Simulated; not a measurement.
LaY₃O₆ (P3m1) at 2 levels of theory

One geometry, relaxed with PBE; plane waves with PAW potentials, scalar-relativistic. No spin polarisation. Gaps are the least over mesh and band path; pressure is positive in compression.

```
La Y O
1.0
     3.74349    0.00000    0.00000
    -1.87174    3.24195    0.00000
     0.00000    0.00000   11.93953
La Y O
1 3 6
Direct
  0.66667 0.33333 0.38047
  0.66667 0.33333 0.87810
  0.33333 0.66667 0.12017
  0.33333 0.66667 0.63648
  0.66667 0.33333 0.16411
  0.66667 0.33333 0.68111
  0.33333 0.66667 0.31298
  0.33333 0.66667 0.82557
  0.00000 0.00000 0.99326
  0.00000 0.00000 0.50775
```

```csv
level,cutoff (eV),k mesh,gap (eV),pressure (GPa)
PBE,420,6×6×2,4.02,0.0
```

Q: What comes out on the same cell with LDA?

A:
```
level  cutoff (eV)  k mesh  gap (eV)  pressure (GPa)
  LDA          420   6×6×2      3.89            -9.1
```

Spin-orbit coupling matters for the bands of heavy elements and is left out.

The cell was found from a structure generator's guess, not taken from experiment.

Wall time of the runs with 10 atoms in the input, where recorded: PBE cell relaxation, 18 s; PBE single point, 40 s; LDA single point, 40 s. They ran on 4 threads of Arm Neoverse V2. The times give a sense of scale, and aren't a controlled comparison. The hosts were shared, so the times are rough. The program was a development build.
